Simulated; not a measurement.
BaO2: the volume at rest

BaO2 in the CaC2 structure, starting from this typed cell of 17.30 Å³ an atom.

```
CELL_PARAMETERS angstrom
-1.93500 1.93500 3.46500
1.93500 -1.93500 3.46500
1.93500 1.93500 -3.46500
ATOMIC_POSITIONS crystal
Ba 0.00000 0.00000 0.00000
O 0.39177 0.39177 0.00000
O 0.60823 0.60823 0.00000
```

Method (development build): k mesh 6×6×6; fixed occupations; no spin. Cell and atoms are relaxed to zero stress with the symmetry kept and no dispersion correction.

Caveats: coarse k mesh.

Q: What volume results under PBE, LDA, PBEsol, and how much do the potentials matter?

A: 
| functional | potentials | cutoff (eV) | volume (Å³/atom) | change (%) |
| --- | --- | --- | --- | --- |
| PBE | all-electron PAW datasets (no frozen core) | 960 | 16.98 | -1.9 |
| PBE | unnamed code generated PAW | 420 | 16.98 | -1.9 |
| PBE | unnamed code hand-made PAW | 930 | 16.98 | -1.9 |
| PBE | JTH PAW | 1380 | 17.29 | 0.0 |
| PBE | PseudoDojo norm-conserving | 1143 | 16.94 | -2.1 |
| PBE | norm-conserving | 1240 | 16.98 | -1.8 |
| LDA | unnamed code hand-made PAW | 930 | 15.43 | -10.8 |
| LDA | PseudoDojo norm-conserving | 1143 | 15.40 | -11.0 |
| PBEsol | unnamed code hand-made PAW | 930 | 16.03 | -7.3 |
| PBEsol | PseudoDojo norm-conserving | 1143 | 16.00 | -7.5 |

From smallest to largest: LDA, PBEsol, PBE.
